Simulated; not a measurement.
Here is an unrelaxed guess for SiGeO4.

```cif
data_structure
_symmetry_space_group_name_H-M 'P 1'
_symmetry_Int_Tables_number 1
_cell_length_a 4.7715
_cell_length_b 4.7715
_cell_length_c 3.1067
_cell_angle_alpha 90.000
_cell_angle_beta 90.000
_cell_angle_gamma 90.000
_cell_volume 70.73
loop_
_atom_site_label
_atom_site_type_symbol
_atom_site_fract_x
_atom_site_fract_y
_atom_site_fract_z
_atom_site_occupancy
Si1 Si 0.00000 0.00000 0.00000 1
Ge1 Ge 0.50000 0.50000 0.50000 1
O1 O 0.69370 0.30630 0.00000 1
O2 O 0.19370 0.19370 0.50000 1
O3 O 0.30630 0.69370 0.00000 1
O4 O 0.80630 0.80630 0.50000 1
```

All numbers below come from an electronic-structure code, DFT PBE, scalar-relativistic, plane waves, PAW. Plane waves to 420 eV, a k mesh through Γ of 4×4×6 on the computed 6-atom cell and Gaussian smearing (0.10 eV); no spin polarisation.

Formation energies are uncorrected and refer to the elements' standard structures at the same level (O₂ as a molecule).

Question: How far from equilibrium is it?

Answer: The pressure is -37.8 GPa (the mean over three directions, positive in compression), the largest force is 2.23 eV/Å, and the energy is −1.56 eV/atom against the elements. The shortest distance is 2.03 Å.

Question: How much does it gain on relaxing, and where does it end?

Answer: Relaxing gains about 0.50 eV/atom in 15 ionic steps and ends at −2.061 eV/atom on the finer mesh. The symmetry stays Cmmm (No. 65). The volume per atom shrinks by 24.8 %, from 11.8 to 8.9 Å³. The shortest distance goes from 2.03 Å (Ge–O and Si–O) to 1.81 Å (Si–O). Conventional cell: a = 6.129 Å, b = 6.203 Å, c = 2.798 Å. Si has 6 O at 1.81–1.82 Å; Ge has 6 O at 1.87–1.96 Å; O on a site of symmetry 2mm is surrounded by 1 Si at 1.82 Å and 2 Ge at 1.87 Å; 1 more site not described.

The last run used a 6×6×8 mesh (in the run's order of axes) for its 6-atom cell and Gaussian smearing of 0.02 eV. The relaxation can't lower the symmetry of the start. A structure relaxed within its symmetry needn't be a true minimum. Another cell of SiGeO4 relaxed alike, in C222_1, lies 109 meV/atom lower, so this cell isn't the stable form at this level.

Wall-clock times, where recorded: PBE single point (6 atoms), 4.9 s; PBE cell relaxation (3 runs, 6 to 12 atoms), 25 s to 4.7 min each. They ran on one thread of Intel Xeon at 2.7 GHz. Launch command: `dft run input.yaml --threads 1 --pin off --max-ram 2560MiB --backend cpu --events-out ev --progress --plain --runs-dir out`. This isn't a like-for-like benchmark. The hosts were shared, so the times are rough. The program was a development build.
